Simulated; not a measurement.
**Cs2ZrAg2Te3Br, a cell with a point defect**

```
Zr Br Te Ag Cs
1.0
     6.58866    0.02552   -0.02112
     3.26460   -7.72929   -0.01636
     0.02115   -0.00499   -6.71212
Zr Br Te Ag Cs
1 1 3 2 2
Direct
  0.00898 0.00210 0.99119
  0.11958 0.21401 0.25639
  0.85064 0.79797 0.24557
  0.34380 0.78046 0.74658
  0.63157 0.21971 0.76763
  0.01642 0.98898 0.49376
  0.49247 0.99631 0.02112
  0.49803 0.51051 0.27159
  0.99532 0.49457 0.73574
```

The numbers come from plane-wave PAW DFT: PBE, no spin polarisation, 420 eV, 3×3×3 (shifted by 0.5, 0, 0.5 steps) k points, cold occupations (width 0.0101 eV). Nothing was relaxed. The cell carries a charge of +1 e on a uniform background.

Question: What is the character of the valence top and the conduction bottom?

Answer: Within 0.7 eV of the edges, the states project mainly on Te p (72 %) below the gap and on Zr d (62 %) and Te p (18 %) above it.

Question: Is there a gap, and of what kind?

Answer: The gap on the k mesh is 1.46 eV; the mesh may miss the band edges, so the true gap of this level can be smaller.

Question: Describe some of the short contacts.

Answer: Br–Ag at 2.74 Å: least valence density 0.28 e/Å³ and ELF 0.15 there. Te–Ag at 2.76 Å: least valence density 0.35 e/Å³ and ELF 0.29 there. Zr–Te at 2.80 Å: least valence density 0.39 e/Å³ and ELF 0.46 there. Both are smooth PAW fields, read partly inside the augmentation spheres.

Question: Which element gives electrons and which takes them?

Answer: Bader charges in e: Cs +0.82, Zr +1.69, Ag +0.11, Te -0.72 to -0.62, Br -0.56. In the mean Zr gives up most and Te takes most.

Origin: a cell with a point defect, so it need not be a known compound. Caveats: an odd or shifted mesh can miss the band edges, so this level's true gap may be smaller; no spin-orbit coupling, which can shift this gap by tenths of an eV; charged cell with a uniform background.

Cost: the run behind this (9 atoms in its input) took 70 s on 2 threads (processor not recorded). The program was a development build.
